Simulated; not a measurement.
Level of theory: DFT PBE, scalar-relativistic, plane waves, PAW. All cells share a 420 eV cutoff and Γ-centred k meshes spaced about 0.3 Å⁻¹ or finer (0.25 for metals, 2π included). No spin polarisation.

All energies are static (0 K, no zero-point motion).

Two forms of BeCdO2 were relaxed alike.

A.

```yaml
crystal:
  lattice:
    - [5.06768, 0.00000, 0.00000]
    - [-2.53384, 4.38874, 0.00000]
    - [0.00000, 0.00000, 5.71249]
  atoms:
    - { symbol: Be, position: [0.43462, 0.00000, 0.33333] }
    - { symbol: Be, position: [0.56538, 0.56538, 0.00000] }
    - { symbol: Be, position: [0.00000, 0.43462, 0.66667] }
    - { symbol: Cd, position: [0.66471, 0.66471, 0.50000] }
    - { symbol: Cd, position: [0.33529, 0.00000, 0.83333] }
    - { symbol: Cd, position: [0.00000, 0.33529, 0.16667] }
    - { symbol: O, position: [0.42037, 0.29079, 0.21632] }
    - { symbol: O, position: [0.12959, 0.70921, 0.45035] }
    - { symbol: O, position: [0.87042, 0.57963, 0.88298] }
    - { symbol: O, position: [0.57963, 0.87042, 0.11702] }
    - { symbol: O, position: [0.29079, 0.42037, 0.78368] }
    - { symbol: O, position: [0.70921, 0.12959, 0.54965] }
```

B.

```yaml
crystal:
  lattice:
    - [5.21112, 0.00000, 0.00000]
    - [0.00000, 5.21112, 0.00000]
    - [0.00000, 0.00000, 6.49962]
  atoms:
    - { symbol: Be, position: [0.19424, 0.19424, 0.00000] }
    - { symbol: Be, position: [0.69424, 0.30576, 0.75000] }
    - { symbol: Be, position: [0.30576, 0.69424, 0.25000] }
    - { symbol: Be, position: [0.80576, 0.80576, 0.50000] }
    - { symbol: Cd, position: [0.30383, 0.69617, 0.75000] }
    - { symbol: Cd, position: [0.19617, 0.19617, 0.50000] }
    - { symbol: Cd, position: [0.80383, 0.80383, 0.00000] }
    - { symbol: Cd, position: [0.69617, 0.30383, 0.25000] }
    - { symbol: O, position: [0.26856, 0.37541, 0.20057] }
    - { symbol: O, position: [0.37541, 0.26856, 0.79943] }
    - { symbol: O, position: [0.87541, 0.23144, 0.95057] }
    - { symbol: O, position: [0.76857, 0.12459, 0.54943] }
    - { symbol: O, position: [0.23144, 0.87541, 0.04943] }
    - { symbol: O, position: [0.12459, 0.76857, 0.45057] }
    - { symbol: O, position: [0.62459, 0.73143, 0.29943] }
    - { symbol: O, position: [0.73143, 0.62459, 0.70057] }
```

**Question.** Which would you expect to be lower, and how large is the difference?

**Answer.** B is lower, by 29 meV/atom. A has space group P3_121 (No. 152), 10.6 Å³/atom and a gap of 1.45 eV on its mesh; B has space group P4_12_12 (No. 92), 11.0 Å³/atom and a gap of 1.40 eV. Counting O atoms around Be and Cd (those within 1.25 times the shortest such distance or 1.15 times the sum of covalent radii; a plus sign parts nearer from farther groups), A has Be 4, Cd 4+2 and B has Be 4, Cd 4. The lower one is the more open, so pressure narrows the difference. In A, Be has 4 O at 1.65–1.73 Å; Cd is surrounded by 4 O at 2.27–2.32 Å and 2 O at 2.55 Å; around O lie 2 Be at 1.65–1.73 Å, 2 Cd at 2.27–2.32 Å and 1 Cd at 2.55 Å. In B, Be is surrounded by 4 O at 1.66–1.70 Å; around Cd lie 4 O at 2.19–2.28 Å; around O lie 2 Be at 1.66–1.70 Å and 2 Cd at 2.19–2.28 Å. Both come from trial cells of a structure search, whose lowest cell (Pna2_1, 10.8 Å³/atom) lies 20 meV/atom below the lower of the two.

Kohn–Sham gaps at this level usually fall short of measured ones. With atoms moved at random, A and B came back. Some candidate types were left out of the draw beforehand, so a known form may be missing.

Time and hardware: 3 of the runs behind this (PBE cell relaxation; inputs of 12 to 16 atoms) took 2 to 6.9 min of wall time each, on one thread of Intel Xeon at 2.7 GHz. Launch command: `dft run input.yaml --threads 1 --pin off --max-ram 2560MiB --backend cpu --events-out ev --progress --plain --runs-dir out`. The hosts were shared, and the program was a development build.
